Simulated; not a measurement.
# LaSb (zincblende) under strain

LaSb built on the zincblende prototype, relaxed with r2SCAN. The symmetry is F-43m (No. 216, cubic); conventional cell a = 7.274 Å, 48.11 Å³ an atom. La has 4 Sb at 3.15 Å; Sb has 4 La at 3.15 Å.

The axes x, y and z are those of this cell:
```xyz
2
Lattice="0.0000 3.6370 3.6370 3.6370 0.0000 3.6370 3.6370 3.6370 0.0000" Properties=species:S:1:pos:R:3 pbc="T T T"
La    0.0000    0.0000    0.0000
Sb    1.8185    1.8185    1.8185
```

Unstrained: PBE gives a direct gap of 1.310 eV at W. The r2SCAN gap is direct at W: 1.539 eV. The HSE06 gap is direct at W: 1.837 eV. Meshes: PBE 6×6×6, r2SCAN 6×6×6, HSE06 4×4×4. Strains are changes of length per length. After each strain the atoms were relaxed again with r2SCAN within the symmetry that the strain leaves, so tilts or polar shifts that break it weren't tested; points keep the names that they have in the unstrained zone. Under uniaxial strain the other axes carry as much stress as the strained one: the cell is very soft in shear and may be mechanically unstable. Spin-unpolarised throughout. Whether this structure exists isn't addressed.

Changes of the least gap in eV (an overlap counts as a negative gap):
```
                                                      strain  volume change (%)  space group     PBE  r2SCAN   HSE06  energy rise, r2SCAN (meV/atom)
                          biaxial +1.03 % in x and y, z held               +2.1        I-4m2  +0.000  +0.000  +0.001                             2.0
                                    uniaxial -3.34 % along z               -3.3        I-4m2  -0.096  -0.095  -0.099                             6.3
epitaxial +2.3 % in the xy plane, free normal strain -4.72 %               -0.3        I-4m2  -0.087  -0.090  -0.102                             0.1
```

Biaxial +1.03 % in x and y, z held. HSE06: the gap goes from 1.837 to 1.838 eV (+0.001 eV). Stress change with r2SCAN, compression positive: xx -0.70, yy -0.70, zz -0.67 GPa.

Uniaxial -3.34 % along z, other directions held. HSE06: the gap goes from 1.837 to 1.738 eV (-0.099 eV). Stress change with r2SCAN, compression positive: xx +1.25, yy +1.25, zz +1.18 GPa.

Epitaxial +2.3 % in the xy plane, free normal strain -4.72 %. HSE06: the gap goes from 1.837 to 1.735 eV (-0.102 eV); it turns from direct (W) to indirect (X → W [(1/4, -1/4, -1/2)]); least and direct gap lie within 0.04 eV, so its kind isn't settled. Stress change with r2SCAN, compression positive: xx -0.01, yy -0.01, zz -0.05 GPa.

No spin-orbit coupling is included; it can move band edges with weight on the heavy atoms by tenths of an eV.

The meshes of the hybrids are coarse, so their gaps aren't converged to the digits shown.

Wall time of the runs with 2 atoms in the input: PBE single point (4 runs), 2.2 to 3.8 s each; r2SCAN single point (4 runs), 4.4 to 7.2 s each; HSE06 single point (4 runs), 66 to 72 s each. They ran on 4 threads of AMD EPYC (Zen 3), where recorded. Launch command of the longest: `dft run input.yaml --threads 4 --pin off --max-ram 3686MiB --backend cpu --events-out ev --progress --plain --runs-dir out`. This isn't a like-for-like benchmark. Some hosts were shared with other jobs. The program was a development build.
